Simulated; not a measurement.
# LaIO: reading a single point

```
La O I
1.0
     3.94745    0.00000    0.00000
     0.00000    3.94745    0.00000
     0.00000    0.00000    9.08122
La O I
2 2 2
Direct
  0.00000 0.50000 0.12000
  0.50000 0.00000 0.88000
  0.00000 0.00000 0.00000
  0.50000 0.50000 0.00000
  0.00000 0.50000 0.67500
  0.50000 0.00000 0.32500
```

Method: PBE, no spin polarisation; PAW, plane waves to 420 eV, 7×7×3 Γ-centred mesh, fermi-dirac occupations (width 0.0112 eV), atoms fixed.

(1) Give the Bader charges.

(2) Which orbitals make up the band edges?

(3) Is the cell too large or too small?

(4) What is the band gap?

(5) Describe some of the short contacts.

(6) Where is the largest force?

(7) Is it stable against the elements?

Origin: a known structure type with other elements, at an estimated volume, so it need not be a known compound. Caveats: no spin-orbit coupling, which can shift this gap by tenths of an eV; atoms or cell far from equilibrium; f levels without a U or exact exchange are poorly placed.

Answers

(1) Bader charges in e: La +1.92, I -0.64, O -1.28. In the mean La gives up most and O takes most.

(2) Within 0.7 eV of the edges, the states project mainly on I p (84 %) below the gap and on La d (49 %) and La f (36 %) above it.

(3) The pressure is 16.5 GPa (compression positive), so with the atoms held at these fractions the cell would first expand; the forces are large, so a full relaxation may end otherwise. The principal stresses 13.2, 18.2, 18.2 GPa differ, so its shape would change too.

(4) The gap is 3.26 eV, direct at the points sampled.

(5) La–O at 2.25 Å: least valence density 0.58 e/Å³ and ELF 0.25 there. I–La at 3.36 Å: least valence density 0.16 e/Å³ and ELF 0.16 there. I–O at 3.55 Å: least valence density 0.08 e/Å³ and ELF 0.09 there, a closed-shell (ionic or weak) contact. These are pseudo-fields; inside the PAW spheres they differ from the all-electron ones.

(6) The largest is on La2 (and as large on other atoms): 3.26 eV/Å, components (0.00, 0.00, -3.26). It makes 119° with the line to a nearest neighbour, O3 at 2.25 Å.

(7) -2.58 eV an atom against the elements' usual phases (free molecules for gases, crystals otherwise, with no correction for O₂ or N₂), so it is bound against them; other compounds may still compete. Relaxing would lower it.

Timing: the run behind this (6 atoms in its input) needed 52 s of wall time on one thread (processor not recorded). The program was a development build.
